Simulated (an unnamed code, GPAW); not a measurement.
SiSnCl2: GLLB-SC, run from Python

These are simulated results from GPAW 26.7.0, not measurements. The cell was built from a prototype and was relaxed with r2SCAN in plane waves (unnamed code). It may be hypothetical. It is a single sheet, repeated along a and b, with vacuum along c. All runs are without spin polarisation.

In-plane lattice: a = 4.346 Å, b = 4.346 Å, γ = 120.0°; thickness between the outer nuclei 5.16 Å. Si has 1 Cl at 2.08 Å and 3 Sn at 2.62 Å; Sn has 1 Cl at 2.34 Å and 3 Si at 2.62 Å; Cl has 1 Si at 2.08 Å; Cl has 1 Sn at 2.34 Å.

GLLB-SC is a model potential. Its fundamental gap is the Kohn-Sham gap plus a derivative discontinuity, which the script evaluates at the band edges among the listed k points. Its total energy isn't variational and serves nothing here.

run.py reads:

```python
import json
from ase import Atoms
from gpaw import GPAW, PW, FermiDirac

atoms = Atoms(['Si', 'Sn', 'Cl', 'Cl'],
              cell=[[4.345697, -0.0, 0.0], [-2.172848, 3.763484, 0.0], [0.0, 0.0, 34.100267]],
              scaled_positions=[[0.333333, 0.666667, 0.303905], [0.666667, 0.333333, 0.282143], [0.333333, 0.666667, 0.364945], [0.666667, 0.333333, 0.213648]],
              pbc=True)
calc = GPAW(mode=PW(400), xc='GLLBSC', kpts={'size': (6, 6, 1), 'gamma': True},
            occupations=FermiDirac(0.02), maxiter=100, legacy_gpaw=True, txt='gpaw.txt')
atoms.calc = calc
res = {'energy': atoms.get_potential_energy(force_consistent=True)}
res['electrons'] = calc.get_number_of_electrons()
res['k'] = calc.get_ibz_k_points().tolist()
res['levels'] = [calc.get_eigenvalues(kpt=i).tolist() for i in range(len(res['k']))]
points = [[0.0, 0.0, 0.0], [0.5, 0.0, 0.0], [0.333333, 0.333333, 0.0]]
bands = calc.fixed_density(kpts=points, symmetry='off', nbands=round(res['electrons']) // 2 + 6, convergence={'bands': -2}, txt='bands.txt')
res['points'] = [bands.get_eigenvalues(kpt=i).tolist() for i in range(len(points))]
homo, lumo = bands.get_homo_lumo()
potential = calc.hamiltonian.xc.response.calculate_discontinuity_potential(homo, lumo)
res['discontinuity'] = bands.hamiltonian.xc.response.calculate_discontinuity(potential)
json.dump(res, open('results.json', 'w'))
print('free energy (eV):', round(res['energy'], 5))
```

Command: `python run.py`.

The log gpaw.txt, trimmed of paths, versions and times, then the last line on the terminal. An iter line gives the energy in eV and the logarithms of the changes of orbitals (plane waves alone) and density (c: converged):

```
___ ___ ___ _ _ _
 |   |   |_  | | | |

 | | | | | . | | | |

 |__ |  _|___|_____|  26.7.0
 |___|_|

Input parameters:
  kpts: {gamma: True,
         size: (6, 6, 1)}
  maxiter: 100
  mode: {ecut: 400.0,
         name: pw}
  occupations: {fixmagmom: False,
                name: fermi-dirac,
                width: 0.02}
  xc: GLLBSC

System changes: positions, numbers, cell, pbc, initial_charges, initial_magmoms

Initialize ...

species:
  Si:
    name:    Silicon
    Z:       14.0
    valence: 4
    core:    10
    charge:  0.0  # [|e|]
    compensation charges:
      type: gauss
      rc: 0.33  # [Å]
      lmax: 2
    cutoffs:
      filter: 1.86  # [Å]
      core: 2.06  # [Å]
    projectors
    | kind |    occ | energy [eV] | rcut [Å] |

    |------|--------|-------------|----------|

    |   3s |  2.000 |     -12.033 |    1.058 |

    |   3p |  2.000 |      -5.571 |    1.058 |

    |    s |        |      15.179 |    1.058 |

    |    p |        |      21.640 |    1.058 |

    |    d |        |       0.000 |    1.058 |

    Using partial waves for Si as LCAO basis

  Sn:
    name:    Tin
    Z:       50.0
    valence: 14
    core:    36
    charge:  0.0  # [|e|]
    compensation charges:
      type: gauss
      rc: 0.38  # [Å]
      lmax: 2
    cutoffs:
      filter: 2.23  # [Å]
      core: 2.35  # [Å]
    projectors
    | kind |    occ | energy [eV] | rcut [Å] |

    |------|--------|-------------|----------|

    |   5s |  2.000 |     -11.581 |    1.201 |

    |   5p |  2.000 |      -5.035 |    1.270 |

    |   4d | 10.000 |     -27.256 |    1.185 |

    |    s |        |      15.630 |    1.201 |

    |    p |        |      22.176 |    1.270 |

    |    d |        |      -0.045 |    1.185 |

    Using partial waves for Sn as LCAO basis

  Cl:
    name:    Chlorine
    Z:       17.0
    valence: 7
    core:    10
    charge:  0.0  # [|e|]
    compensation charges:
      type: gauss
      rc: 0.25  # [Å]
      lmax: 2
    cutoffs:
      filter: 1.40  # [Å]
      core: 1.49  # [Å]
    projectors
    | kind |    occ | energy [eV] | rcut [Å] |

    |------|--------|-------------|----------|

    |   3s |  2.000 |     -24.525 |    0.794 |

    |   3p |  5.000 |     -12.463 |    0.794 |

    |    s |        |       2.686 |    0.794 |

    |    p |        |      14.748 |    0.794 |

    |    d |        |       0.000 |    0.794 |

    Using partial waves for Cl as LCAO basis

Reference energy: -200878.117859  # eV

Spin-paired calculation

Convergence criteria:
 Maximum [total energy] change in last 3 cyles: 0.0005 eV / valence electron
 Maximum integral of absolute [dens]ity change: 0.0001 electrons / valence electron
 Maximum integral of absolute [eigenst]ate change: 4e-08 eV^2 / valence electron
 Maximum number of scf [iter]ations: 100
 (Square brackets indicate name in SCF output, whereas a 'c' in
 the SCF output indicates the quantity has converged.)

Symmetries present (total): 1

  ( 1  0  0)
  ( 0  1  0)
  ( 0  0  1)

36 k-points: 6 x 6 x 1 Monkhorst-Pack grid + [1/12,1/12,0.000000]
20 k-points in the irreducible part of the Brillouin zone
       k-points in crystal coordinates                weights
   0:     0.00000000    0.00000000    0.00000000          1/36
   1:     0.00000000    0.16666667    0.00000000          2/36
   2:     0.00000000    0.33333333    0.00000000          2/36
   3:     0.00000000    0.50000000    0.00000000          1/36
   4:     0.16666667   -0.33333333    0.00000000          2/36
   5:     0.16666667   -0.16666667    0.00000000          2/36
   6:     0.16666667    0.00000000    0.00000000          2/36
   7:     0.16666667    0.16666667    0.00000000          2/36
   8:     0.16666667    0.33333333    0.00000000          2/36
   9:     0.16666667    0.50000000    0.00000000          2/36
          ...
  19:     0.50000000    0.50000000    0.00000000          1/36

Wave functions: Plane wave expansion
  Cutoff energy: 400.000 eV
  Number of coefficients (min, max): 10096, 10173
  Pulay-stress correction: 0.000000 eV/Ang^3 (de/decut=0.000000)
  Using FFTW library
  ScaLapack parameters: grid=1x1, blocksize=None
  Wavefunction extrapolation:
    Improved wavefunction reuse through dual PAW basis

Occupation numbers: Fermi-Dirac:
  width: 0.0200  # eV

Eigensolver
   Davidson(niter=2)

Densities:
  Coarse grid: 21*21*160 grid
  Fine grid: 42*42*320 grid
  Total Charge: 0.000000

Density mixing:
  Method: separate
  Backend: msr1
  Linear mixing parameter: 0.05
  old densities: 10
  Width of damping distribution: 1.1
  Damping of long wavelength oscillations: 20

Hamiltonian:
  XC and Coulomb potentials evaluated on a 42*42*320 grid
  Using the GLLBSC Exchange-Correlation functional
  External potential:
    NoExternalPotential

XC parameters: GLLBSC functional being used consists of
  -----------------------------------------------------------------------
  | Weight | Module     | Description                                   |

  -----------------------------------------------------------------------
  |  1.000 | SCREENING  | GGA_X_PBE_SOL with 2 nearest neighbor stencil |

  |  1.000 | RESPONSE   | eps=0.0500 eV                                 |

  |  1.000 | XC         | GGA_C_PBE_SOL with 2 nearest neighbor stencil |

  -----------------------------------------------------------------------

Total number of cores used: 1

Number of atoms: 4
Number of atomic orbitals: 21
Number of bands in calculation: 21
Number of valence electrons: 32
Bands to converge: occupied

... initialized

Initializing position-dependent things.

Density initialized from atomic densities
Creating initial wave functions:
  21 bands from LCAO basis set
Positions:
   0 Si    -0.000002    2.508991   10.363242    ( 0.0000,  0.0000,  0.0000)
   1 Sn     2.172851    1.254493    9.621152    ( 0.0000,  0.0000,  0.0000)
   2 Cl    -0.000002    2.508991   12.444722    ( 0.0000,  0.0000,  0.0000)
   3 Cl     2.172851    1.254493    7.285454    ( 0.0000,  0.0000,  0.0000)

Unit cell:
           periodic     x           y           z      points  spacing
  1. axis:    yes    4.345697   -0.000000    0.000000    21     0.1792
  2. axis:    yes   -2.172848    3.763484    0.000000    21     0.1792
  3. axis:    yes    0.000000    0.000000   34.100267   160     0.2131

  Lengths:   4.345697   4.345697  34.100267
  Angles:   90.000000  90.000000 119.999994

Effective grid spacing dv^(1/3) = 0.1992

iter:   1   -17.688260
iter:   2   -17.732067   -0.75  -1.10
iter:   3   -17.990530   -0.99  -1.08
iter:   4   -17.091870   -1.40  -1.23
iter:   5   -16.804749   -2.17  -1.14
iter:   6   -16.414668   -2.05  -1.27
iter:   7   -16.234109   -2.54  -1.50
iter:   8   -16.178131   -2.76  -1.61
iter:   9   -16.111415   -2.56  -1.83
iter:  10   -16.106919   -3.28  -2.34
iter:  11   -16.099100c  -3.58  -2.72
iter:  12   -16.100320c  -4.39  -3.13
iter:  13   -16.101000c  -4.82  -3.65
iter:  14   -16.100515c  -5.47  -3.94
iter:  15   -16.100728c  -5.89  -4.00c
iter:  16   -16.100808c  -6.39  -4.53c
iter:  17   -16.100745c  -6.72  -4.46c
iter:  18   -16.100667c  -7.18  -4.88c
iter:  19   -16.100665c  -7.56c -4.77c

Converged after 19 iterations.

Energy contributions relative to reference atoms: (reference = -200878.117859)

Kinetic:        +60.779732
Potential:      -56.002951
External:        +0.000000
XC:             -21.020495
Entropy (-ST):   -0.000000
Local:           +0.143048
SIC:             +0.000000
--------------------------
Free energy:    -16.100665
Extrapolated:   -16.100665

GLLBSC response reference energy: -5.14098 eV (from HOMO)

Showing only first 2 kpts
 Kpt  Band  Eigenvalues  Occupancy
  0    14     -5.14125    2.00000
  0    15     -5.14123    2.00000
  0    16     -4.06370    0.00000
  0    17     -2.77169    0.00000

  1    14     -6.53056    2.00000
  1    15     -5.48616    2.00000
  1    16     -3.08293    0.00000
  1    17     -2.54363    0.00000

Fermi level: -4.46594

Gap: 1.078 eV
Transition (v -> c):
  (s=0, k=0, n=15, [0.00, 0.00, 0.00]) -> (s=0, k=0, n=16, [0.00, 0.00, 0.00])
No difference between direct/indirect transitions

free energy (eV): -16.10066
```

The gap in the log is over the mesh alone; results.json adds the listed points. GLLB-SC gives a gap of 1.54 eV (1.078 eV Kohn-Sham over the listed points plus 0.462 eV discontinuity). On the same cell, plane-wave PBE (unnamed code, 12×12×1 k points and the special points) gives a gap of 0.71 eV and r2SCAN a gap of 0.96 eV; on shared hosts these took about 35 and 78 core-seconds on the 4-atom cell. Spin-orbit coupling, left out in all these runs, can cut or reorder the gap by tenths of an eV, up to about 1 eV with Pb or Bi.

Spin-orbit coupling is left out, which matters wherever the heavy atoms make up the band edges.
